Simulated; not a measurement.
The elements of this relaxed trial crystal are hidden behind letters.

```
lattice vectors (Å)
   3.6405    0.0000    0.0000
  -1.8203    3.1528    0.0000
   0.0000    0.0000    9.1494
fractional positions
X 0.6667 0.3333 0.8402
X 0.3333 0.6667 0.1598
X 0.0000 0.0000 0.5000
Z 0.0000 0.0000 0.0000
Q 0.3333 0.6667 0.6717
Q 0.6667 0.3333 0.3283
```

Computed with an electronic-structure code, DFT PBE, scalar-relativistic, plane waves, PAW. Settings of the last relaxation (6-atom cell): 420 eV, 12×12×4 k points, Gaussian smearing of 0.10 eV, no spin polarisation.

| Property | Result |
| --- | --- |
| Space group | P-3m1 (No. 164) |
| Conventional cell | a = 3.641 Å, c = 9.149 Å |
| Volume per atom | 17.50 Å³ |
| Density | 3.28 g/cm³ |
| Energy over the elements | −0.90 eV/atom |
| Gap on the 12×12×4 mesh of the 6-atom cell | 0 eV (a metal) |

Energies are uncorrected and count from the elements' standard states at the same level.

**Question.** X is a d-block element of period 4, Z is a p-block element of period 2 and Q is a p-block element of period 3. Which elements are they?

**Answer.** X = Sc, Z = B, Q = P, so the formula is Sc3BP2. Density times volume gives a mean mass of 3.28 × 17.50/1.6605 = 34.6 u per atom, and this set has 34.6 u. Sc on a site of symmetry 3m has 3 B at 2.56 Å and 3 P at 2.61 Å; B has 6 Sc at 2.56 Å; around P lie 6 Sc at 2.61–2.62 Å; 1 more site not described. Other sets within the hints have nearly the same mass, so mass alone doesn't settle it; this one was computed.

A later test with randomly moved atoms came back to the same energy, though modes that don't fit the test's cell weren't probed. Another cell of the same search, in C2/m, lies 117 meV/atom lower, so this cell isn't the stable form at this level.

Wall-clock times, where recorded: PBE single point (6 atoms), 13 s; PBE cell relaxation (3 runs, 6 to 12 atoms), 6.9 s to 6.1 min each. They ran on one thread of Intel Xeon Platinum 8375C (Ice Lake). Launch command: `dft run input.yaml --threads 1 --pin off --max-ram 2560MiB --backend cpu --events-out ev --progress --plain --runs-dir out`. The times give a sense of scale, and aren't a controlled comparison. The hosts were shared, so the times are rough. The program was a development build.
